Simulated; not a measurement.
The cell is Ga4BiN3 as one 8-atom ordering (Pmm2) on the zincblende lattice (no longer in that coordination); cell and atoms were relaxed with r2SCAN. Space group Pmm2 (No. 25), orthorhombic; a = 3.222 Å, b = 7.719 Å, c = 4.850 Å in the conventional setting, 15.08 Å³ an atom. N is surrounded by 4 Ga at 1.93–2.35 Å; Ga is surrounded by 3 N at 1.93–1.97 Å and 1 Bi at 2.75 Å; N is surrounded by 4 Ga at 1.97–1.98 Å; Ga is surrounded by 4 N at 1.98–1.99 Å; Bi is surrounded by 6 Ga at 2.75–2.99 Å and 2 Bi at 3.22 Å; Ga is surrounded by 2 N at 2.35 Å and 4 Bi at 2.83–2.99 Å.

```cif
data_structure
_symmetry_space_group_name_H-M 'Pmm2'
_symmetry_Int_Tables_number 25
_cell_length_a 3.2220
_cell_length_b 7.7188
_cell_length_c 4.8499
_cell_angle_alpha 90.000
_cell_angle_beta 90.000
_cell_angle_gamma 90.000
_cell_volume 120.62
loop_
_atom_site_label
_atom_site_type_symbol
_atom_site_symmetry_multiplicity
_atom_site_Wyckoff_symbol
_atom_site_fract_x
_atom_site_fract_y
_atom_site_fract_z
_atom_site_occupancy
N1 N 2 g 0.00000 0.19713 0.01412 1
Ga1 Ga 2 h 0.50000 0.18374 0.79513 1
N2 N 1 c 0.50000 0.00000 0.51441 1
Ga2 Ga 1 a 0.00000 0.00000 0.27793 1
Bi1 Bi 1 d 0.50000 0.50000 0.53432 1
Ga3 Ga 1 b 0.00000 0.50000 0.05483 1
```

The questions ask for values computed with an electronic-structure code on this geometry. No magnetic order. The prototype was imposed, so other structures may be more stable.

Problem. Is there a gap with PBE, and of what kind?

Solution. PBE gives no gap: the lowest nominally empty band dips 3.03 eV below the top of the last filled one (its bottom at U–R (0.20 of the way from U), the top at R–T (0.90 of the way from R)), so the cell is a metal or semimetal at this level.

Problem. Estimate the gap with PBE+SOC on 8×4×6.

Solution. With PBE+SOC the bands overlap by 2.96 eV (counted from 1, band 82 peaks at R–T (0.90 of the way from R) and band 83 bottoms out at U–R (0.20 of the way from U)): no gap.

Problem. What does r2SCAN give for the gap (8×4×6 mesh)?

Solution. r2SCAN gives no gap: the lowest nominally empty band dips 3.23 eV below the top of the last filled one (its bottom at U–R (0.20 of the way from U), the top at R–T (0.90 of the way from R)), so the cell is a metal or semimetal at this level.

Only the levels marked +SOC include spin-orbit coupling.

Where an edge lies off the special points, it is a point of the mesh or the k point where a search put PBE's edge or least direct gap, reused for the other functionals, whose own edges may lie a little apart.

Time and hardware: 5 timed runs behind this (inputs of 8 atoms) took 17 s to 3.8 min of wall time each (median 37 s), on 2 threads of AMD EPYC 7R13 (Zen 3), plus one NVIDIA H100 GPU for one of the runs. Of these: PBE band structure, 28 s on 2 threads; r2SCAN single point, 37 s on 2 threads; r2SCAN relaxation, 2.7 min on 2 threads; PBE relaxation, 3.8 min on 2 threads. Launch command of the longest: `dft run input.yaml --threads 2 --pin off --max-ram 29491MiB --backend cpu --events-out ev --progress --plain --runs-dir out`. The times give a sense of scale, and aren't a controlled comparison. The hosts were shared, and the program was a development build.
